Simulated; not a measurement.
Level of theory: DFT PBE, scalar-relativistic, plane waves, PAW. Cutoff 420 eV, Γ-centred meshes of about 0.25 Å⁻¹ or finer for metals and 0.3 Å⁻¹ for insulators (2π included), Gaussian smearing. No spin polarisation.

Temperature and zero-point effects are left out.

Two relaxed structures of LaB6:

1.

```xyz
7
Lattice="-2.5628 2.5628 2.5628 2.5628 -2.5628 2.5628 2.5628 2.5628 -2.5628" Properties=species:S:1:pos:R:3 pbc="T T T"
La    0.0000    0.0000    0.0000
B     2.5628    1.2814    0.0000
B     1.2814    2.5628    0.0000
B     1.2814    0.0000    2.5628
B     2.5628    0.0000    1.2814
B     0.0000    2.5628    1.2814
B     0.0000    1.2814    2.5628
```

2.

```xyz
7
Lattice="2.5412 -4.2999 0.0000 2.5412 4.2999 0.0000 0.0000 0.0000 3.5079" Properties=species:S:1:pos:R:3 pbc="T T T"
La    0.0000    0.0000    0.0000
B     2.5412   -1.5016    0.8582
B     2.5412    1.5016    2.6497
B     2.5412    1.5016    0.8582
B     2.5412   -1.5016    2.6497
B     1.2706   -2.1500    1.7539
B     1.2706    2.1500    1.7539
```

Question: Which would you expect to be lower, and how large is the difference?

Answer: Cell 1 is lower, by 156 meV/atom. Cell 1 has space group Im-3m (No. 229), 9.6 Å³/atom and no gap on its mesh; cell 2 has space group Cmmm (No. 65), 11.0 Å³/atom and no gap. Counting B atoms around La (those within 1.25 times the shortest such distance or 1.15 times the sum of covalent radii, 1.27 where that leaves under three), cell 1 has La 24 and cell 2 has La 20. Cell 1 holds B–B bonds in all directions (shortest 1.81 Å); cell 2 holds B–B nets (shortest 1.68 Å). The denser one is the lower, and pressure would at first widen the difference. In cell 1, La is surrounded by 24 B at 2.87 Å; B is surrounded by 4 B at 1.81 Å, 2 B at 2.56 Å and 4 La at 2.87 Å. In cell 2, La has 20 B at 2.93–3.07 Å; B on a site of symmetry m has 4 B at 1.68–1.79 Å, 2 B at 2.85 Å, 3 La at 2.93–3.07 Å and 3 B at 2.98–3.00 Å; B on a site of symmetry 2/m is surrounded by 4 B at 1.68 Å, 2 B at 2.54 Å, 4 B at 2.98 Å and 4 La at 3.05 Å. Both come from trial cells of a structure search, whose lowest cell (Pm-3m, 10.2 Å³/atom) lies 0.46 eV/atom below the lower of the two. The part of the Crystallography Open Database at hand lists LaB6 in space group No. 221, which no cell shown has.

Cells relaxed within their symmetry can be saddle points. Some types were kept out of the candidates beforehand, so the set may lack a known form.

Time and hardware: 3 of the runs behind this (PBE cell relaxation; inputs of 7 atoms) took 6.6 to 99 s of wall time each, on one thread of Intel Xeon 6975P-C (Granite Rapids). Launch command: `dft run input.yaml --threads 1 --pin off --max-ram 2560MiB --backend cpu --events-out ev --progress --plain --runs-dir out`. The hosts were shared, and the program was a development build.
